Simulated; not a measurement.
Ordered cells of Ag(Cl,Br) on the rocksalt lattice and the end members AgCl and AgBr in the same lattice type (21.33 and 24.21 Å³ an atom), all relaxed with r2SCAN; x is the share of Br. No spin polarisation and no zero-point or thermal terms; whether a cell exists isn't addressed.

Ag2BrCl (R-3m, 4 atoms):
```
Cl Br Ag
1.0
     2.00768    1.15914    6.51735
    -2.00768    1.15914    6.51735
     0.00000   -2.31827    6.51735
Cl Br Ag
1 1 2
Cartesian
  2.0077 1.1591 6.5174
  0.0000 0.0000 9.7760
  0.0000 0.0000 4.9587
  0.0000 0.0000 14.5934
```

Ag2BrCl (P4/mmm, 4 atoms):
```
Cl Ag Br
1.0
     4.01749    0.00000    0.00000
     0.00000    4.01749    0.00000
     0.00000    0.00000    5.65274
Cl Ag Br
1 2 1
Direct
  0.00000 0.00000 0.00000
  0.00000 0.00000 0.50000
  0.50000 0.50000 0.00000
  0.50000 0.50000 0.50000
```

| cell | x | energy above the end members (meV/atom) | volume against the straight line (%) |
| --- | --- | --- | --- |
| Ag2BrCl (R-3m, 4 atoms) | 0.500 | +3 | -0.1 |
| Ag2BrCl (P4/mmm, 4 atoms) | 0.500 | +6 | +0.2 |

The energies are static r2SCAN values for these orderings, counted from the weighted end members.

Time and hardware: 16 timed runs behind this (inputs of 2 to 4 atoms) took 1.4 s to 1.9 min of wall time each (median 7.2 s), on 2 threads of AMD EPYC 7R43 (Zen 3) or Arm Neoverse V1 (where recorded). Some hosts were shared, so the times are rough. The program was a development build.
